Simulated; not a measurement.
An input and the part of its output that reports the observables at the nuclei.

The cell is a measured structure from the Crystallography Open Database (COD), its atoms then relaxed with PBE in this cell.

```yaml
crystal:
  lattice:
    - [10.3029, 0.0, 0.0]
    - [0.0, 4.7411, 0.0]
    - [0.0, 0.0, 17.288]
  atoms:
    - { symbol: H, position: [1.0290295567, 0.75, 0.7182020706] }
    - { symbol: H, position: [0.4709704433, 0.25, 0.2182020706] }
    - { symbol: H, position: [0.5290295567, 0.75, 0.7817979294] }
    - { symbol: H, position: [-0.0290295567, 0.25, 0.2817979294] }
    - { symbol: H, position: [0.9883541016, 0.75, 0.6236216425] }
    - { symbol: H, position: [0.5116458984, 0.25, 0.1236216425] }
    - { symbol: H, position: [0.4883541016, 0.75, 0.8763783575] }
    - { symbol: H, position: [0.0116458984, 0.25, 0.3763783575] }
    - { symbol: H, position: [0.894883245, 0.9264467816, 0.6906507432] }
    - { symbol: H, position: [0.605116755, 0.0735532184, 0.1906507432] }
    - { symbol: H, position: [0.394883245, 0.5735532184, 0.8093492568] }
    - { symbol: H, position: [0.105116755, 0.4264467816, 0.3093492568] }
    - { symbol: H, position: [0.105116755, 0.0735532184, 0.3093492568] }
    - { symbol: H, position: [0.394883245, 0.9264467816, 0.8093492568] }
    - { symbol: H, position: [0.605116755, 0.4264467816, 0.1906507432] }
    - { symbol: H, position: [0.894883245, 0.5735532184, 0.6906507432] }
    - { symbol: Pb, position: [0.6601790212, 0.75, 0.4344968892] }
    - { symbol: Pb, position: [0.8398209788, 0.25, 0.9344968892] }
    - { symbol: Pb, position: [0.1601790212, 0.75, 0.0655031108] }
    - { symbol: Pb, position: [0.3398209788, 0.25, 0.5655031108] }
    - { symbol: I, position: [0.4574142239, 0.25, 0.388659046] }
    - { symbol: I, position: [0.0425857761, 0.75, 0.888659046] }
    - { symbol: I, position: [0.9574142239, 0.25, 0.111340954] }
    - { symbol: I, position: [0.5425857761, 0.75, 0.611340954] }
    - { symbol: I, position: [0.7695579338, 0.75, 0.2648571278] }
    - { symbol: I, position: [0.7304420662, 0.25, 0.7648571278] }
    - { symbol: I, position: [0.2695579338, 0.75, 0.2351428722] }
    - { symbol: I, position: [0.2304420662, 0.25, 0.7351428722] }
    - { symbol: I, position: [0.8472419381, 0.25, 0.4947546808] }
    - { symbol: I, position: [0.6527580619, 0.75, -0.0052453192] }
    - { symbol: I, position: [0.3472419381, 0.25, 1.0052453192] }
    - { symbol: I, position: [0.1527580619, 0.75, 0.5052453192] }
    - { symbol: "N", position: [0.952149623, 0.75, 0.6798060242] }
    - { symbol: "N", position: [0.547850377, 0.25, 0.1798060242] }
    - { symbol: "N", position: [0.452149623, 0.75, 0.8201939758] }
    - { symbol: "N", position: [0.047850377, 0.25, 0.3201939758] }
kpoints:
  mp_grid: { grid: [3, 6, 2] }
scf:
  occupations: { method: fermi_dirac, width: 0.02 }
hamiltonian:
  xc: r2scan
  pseudopotentials: { kind: paw }
output:
  forces: true
  stress: true
  populations: true
  efg:
    quadrupole_moments_barn: { H: 0.00285783, I: -0.68822, "N": 0.02044 }
    contact_densities: true
```

```sh
dft run input.yaml --threads 4 --pin off --max-ram 8192MiB --backend cpu --events-out ev --progress --plain --runs-dir out
```

Of the output, the block on the nuclei alone is shown; the set-up, the SCF iterations, energies, forces and stress are cut. One atom of each set with nearly equal values is shown.

```
--- PAW observables at the nuclei: V_zz in 10²¹ V/m², potentials from the cell's mean, atoms counted from 1 ---
  atom   1  H  V_zz =    +2.951241   η = 0.0067   by run symmetry: allowed   C_q = +0.2039 MHz
            electrostatic potential = -36.892915 V   contact ρ = 2.924664 e/Å³
  atom   5  H  V_zz =    +2.722121   η = 0.0015   by run symmetry: allowed   C_q = +0.1881 MHz
            electrostatic potential = -36.872491 V   contact ρ = 2.872354 e/Å³
  atom   9  H  V_zz =    +2.731595   η = 0.0045   by run symmetry: allowed   C_q = +0.1888 MHz
            electrostatic potential = -36.886080 V   contact ρ = 2.881881 e/Å³
  atom  17  Pb V_zz =    +4.528221   η = 0.8968   by run symmetry: allowed
            electrostatic potential = -17473.487928 V   contact ρ = 16525764.076746 e/Å³
  atom  21  I  V_zz =    -2.370270   η = 0.8855   by run symmetry: allowed   C_q = +39.4439 MHz
            electrostatic potential = -8885.679567 V   contact ρ = 1602958.024717 e/Å³
  atom  25  I  V_zz =   +16.542966   η = 0.6465   by run symmetry: allowed   C_q = -275.2929 MHz
            electrostatic potential = -8885.962052 V   contact ρ = 1602951.009476 e/Å³
  atom  29  I  V_zz =   -14.516462   η = 0.4029   by run symmetry: allowed   C_q = +241.5697 MHz
            electrostatic potential = -8885.834539 V   contact ρ = 1602955.448761 e/Å³
  atom  33  N  V_zz =    +0.192513   η = 0.8934   by run symmetry: allowed   C_q = +0.0951 MHz
            electrostatic potential = -508.575182 V   contact ρ = 1407.740185 e/Å³
```

Hardware: 4 threads of Arm Neoverse V1 (aarch64; 8 cores open to the job, memory cap 8.0 GiB, no GPU), a shared host with a load of 0.3 a core. Wall time 2.4 min, CPU time 9.4 min, peak memory 6.2 GiB.

The largest force is 0.4 eV/Å, so the atoms aren't at the calculated equilibrium and relaxing them would move these values. Spin–orbit coupling is left out, which by the program's warning shifts gradients at and beside Pb by some per cent, and by up to a factor of two. With these PAW files V_zz is typically within 2 to 3 % of all-electron values, but misses above 10 % occur on I. The lattice is static: at room temperature ammonium may turn and average the couplings of its hydrogen. The database positions were far from equilibrium, so the relaxed structure may not be the compound's real one.
